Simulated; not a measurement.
# HoTe2 in the fluorite structure

Level of theory: DFT, PBEsol, scalar-relativistic, collinear spin; plane waves to 420 eV with PAW datasets, Γ-centred 8×8×8 mesh, 0.05 eV Gaussian smearing. The datasets are the program's generated set soft_2.

```
Ho Te
1.0
     0.00000    3.63894    3.63894
     3.63894    0.00000    3.63894
     3.63894    3.63894    0.00000
Ho Te
1 2
Direct
  0.00000 0.00000 0.00000
  0.25000 0.25000 0.25000
  0.75000 0.75000 0.75000
```

This is a trial structure made by placing the elements on a prototype's sites, so it needn't be the stable form.

Magnetic state: ferromagnetic, site spin moments Ho 3.61 μB.

Path: Γ–X–U | K–Γ–L–W–X, with Γ = (0.000, 0.000, 0.000), X = (0.500, 0.000, 0.500), U = (0.625, 0.250, 0.625), K = (0.375, 0.375, 0.750), L = (0.500, 0.500, 0.500), W = (0.500, 0.250, 0.750) in reciprocal vectors of the calculation's cell.

Task: Is it a metal or an insulator, and if it has a gap, where are the band edges on this path?

Result: A metal: bands cross the Fermi level.

Levels between -3 and 5 eV from the Fermi level at the path's named points:
| point | spin | below E_F (eV) | above E_F (eV) |
| --- | --- | --- | --- |
| Γ | up | -2.85 -2.35 -2.35 -2.35 | 0.36 0.36 0.36 2.03 2.03 4.07 4.45 4.45 4.45 |
| Γ | down | -0.56 -0.56 -0.56 | 0.10 0.14 0.14 0.14 0.83 0.83 0.83 2.25 2.25 4.17 4.55 4.55 4.55 |
| X | up | -2.94 -2.94 -2.33 -2.31 -2.25 -0.15 -0.15 | 1.21 1.62 3.17 4.17 4.99 4.99 |
| X | down | -0.43 -0.42 -0.39 -0.16 -0.09 -0.09 | 0.48 0.49 0.53 1.36 1.77 3.49 4.48 |
| U and K | up | -2.94 -2.86 -2.33 -2.31 -2.26 -0.84 -0.34 | 1.12 2.10 3.13 4.07 4.65 |
| U and K | down | -2.89 -0.88 -0.42 -0.41 -0.40 -0.37 -0.10 | 0.49 0.51 0.51 1.32 2.29 3.43 4.36 4.92 |
| L | up | -2.99 -2.52 -2.52 -2.39 -2.39 -2.37 -2.34 -1.61 -1.44 -1.44 | 2.60 2.60 4.04 |
| L | down | -2.49 -2.49 -2.32 -1.85 -1.62 -1.62 -0.41 -0.36 -0.36 | 0.15 0.52 0.55 0.55 2.87 2.87 4.35 |
| W | up | -2.94 -2.39 -2.35 -2.31 -1.78 -1.76 -0.01 | 1.30 2.51 2.83 4.19 4.19 |
| W | down | -1.84 -1.83 -0.42 -0.42 -0.39 -0.19 | 0.06 0.49 0.50 0.52 1.48 2.75 3.04 4.48 4.49 |

Without a U the open 4f shell is pinned at the Fermi level, an artefact: in the real crystal it splits into occupied and empty levels away from it, and its large orbital moment is missing here. These numbers lack spin–orbit coupling. The run wasn't fully tested for a lower electronic state. Site moments are of spin, integrated over atomic spheres. Only parallel moments were tried, so the real magnetic order may be another.

The state of the open shells isn't shown to be the lowest, and forces and pressures are less sure for it.

The run behind this (3 atoms in its input, 2 SCF iterations) needed 15 s (wall time) on 4 threads (processor not recorded). Launch command: `dft run input.yaml --threads 4 --pin off --max-ram 4096MiB --backend cpu --events-out ev --progress --plain --runs-dir out`. The program was a development build.
